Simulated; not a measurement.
**GdSe in the rocksalt structure**

**The experiment.** The Crystallography Open Database holds a cell as deposited of cubic GdSe (space group Fm-3m), temperature not stated (1963): a = 5.771 Å, 24.02 Å³/atom.

Method: HSE06, scalar-relativistic; collinear spin; PAW, 420 eV, 6×6×6 k-mesh, Gaussian smearing of 0.05 eV; PAW files: the program's generated set soft_2.

```cif
data_structure
_symmetry_space_group_name_H-M 'Fm-3m'
_symmetry_Int_Tables_number 225
_cell_length_a 5.8053
_cell_length_b 5.8053
_cell_length_c 5.8053
_cell_angle_alpha 90.000
_cell_angle_beta 90.000
_cell_angle_gamma 90.000
_cell_volume 195.65
loop_
_atom_site_label
_atom_site_type_symbol
_atom_site_symmetry_multiplicity
_atom_site_Wyckoff_symbol
_atom_site_fract_x
_atom_site_fract_y
_atom_site_fract_z
_atom_site_occupancy
Gd1 Gd 4 b 0.50000 0.00000 0.00000 1
Se1 Se 4 a 0.00000 0.00000 0.00000 1
```

The start was a prototype's sites filled with these elements; the Crystallography Open Database holds the compound in this structure.

Magnetic state: ferromagnetic, site spin moments Gd 7.04 μB.

The cell above was scaled in volume, its shape and atoms being fixed by the lattice's symmetry. Energies are counted from the cell above.

The volume is at zero pressure for this level.

```json
{"V (Å³/atom)": "23.478", "ΔE (meV/atom)": "10.96", "P from the stress (GPa)": "3.72"}
{"V (Å³/atom)": "23.967", "ΔE (meV/atom)": "2.64", "P from the stress (GPa)": "1.76"}
{"V (Å³/atom)": "24.456", "ΔE (meV/atom)": "0.00", "P from the stress (GPa)": "0.00"}
{"V (Å³/atom)": "24.945", "ΔE (meV/atom)": "2.46", "P from the stress (GPa)": "-1.58"}
{"V (Å³/atom)": "25.434", "ΔE (meV/atom)": "9.51", "P from the stress (GPa)": "-3.01"}
```

**Question.** Do the energies and the pressures agree? Compare −ΔE/ΔV between neighbouring points (1 meV/Å³ = 0.1602 GPa) with the mean of their pressures.

**Answer.** 
```json
{"interval (Å³/atom)": "23.48 to 23.97", "−ΔE/ΔV (GPa)": "2.7", "mean P (GPa)": "2.7"}
{"interval (Å³/atom)": "23.97 to 24.46", "−ΔE/ΔV (GPa)": "0.9", "mean P (GPa)": "0.9"}
{"interval (Å³/atom)": "24.46 to 24.95", "−ΔE/ΔV (GPa)": "-0.8", "mean P (GPa)": "-0.8"}
{"interval (Å³/atom)": "24.95 to 25.43", "−ΔE/ΔV (GPa)": "-2.3", "mean P (GPa)": "-2.3"}
```
They differ by 0.02 GPa at most.

**Question.** What do the two routes give for V0, B0 and B0′?

**Answer.** A third-order Birch–Murnaghan fit of the energies: V0 = 24.46 Å³/atom, B0 = 83 GPa, B0′ = 4.4. A polynomial of P in ln V, with B = −dP/d ln V at P = 0: V0 = 24.46 Å³/atom, B0 = 83 GPa, B0′ = 4.4.

B0·V0 = 83.5 GPa × 24.46 Å³ = 12.74 eV/atom sets the scale: near the minimum ΔE ≈ ½ B0 V0 x², with x = V/V0 − 1, and a pressure of 0.8 GPa squeezes the volume by about 1 %. At the ends of the curve: x = −4.0 % predicts 10.2 meV/atom and the run gives 11.0; x = +4.0 % predicts 10.2 meV/atom and the run gives 9.5. Compression costs more and expansion less than the parabola says, since the crystal stiffens as it shrinks; B0′ measures that.

**Against experiment.** HSE06 gives 5.805 Å and 24.46 Å³/atom, +1.8 % in volume (+0.6 % in length) from the database's cell. The static lattice lacks zero-point motion and thermal expansion, roughly 0.6 to 1.5 % in volume at 300 K (room temperature assumed) by Grüneisen's rule, γ·3k_BT/(B0·V0) with γ of 1 to 2.5, so this level's own overestimate is larger than the figure, nearer 2.4 to 3.3 %.

Spin–orbit coupling, which matters for such heavy elements, is left out. The run wasn't fully tested for a lower electronic state. Pressures of hybrids are less tightly converged. For a metal under a hybrid functional this mesh is coarse. Site moments are of spin, integrated over atomic spheres. Only parallel moments were tried, so the real magnetic order may be another.

Run times: 5 of the runs behind this (HSE06 single point; inputs of 2 atoms) needed 47 s to 5.9 min of wall time each (median 54 s), on 4 threads of Intel Xeon Platinum 8259CL (Skylake/Cascade Lake). Launch command: `dft run input.yaml --threads 4 --pin off --max-ram 8192MiB --backend cpu --events-out ev --progress --plain --runs-dir out`. The hosts were shared, so the times are rough. The program was a development build.
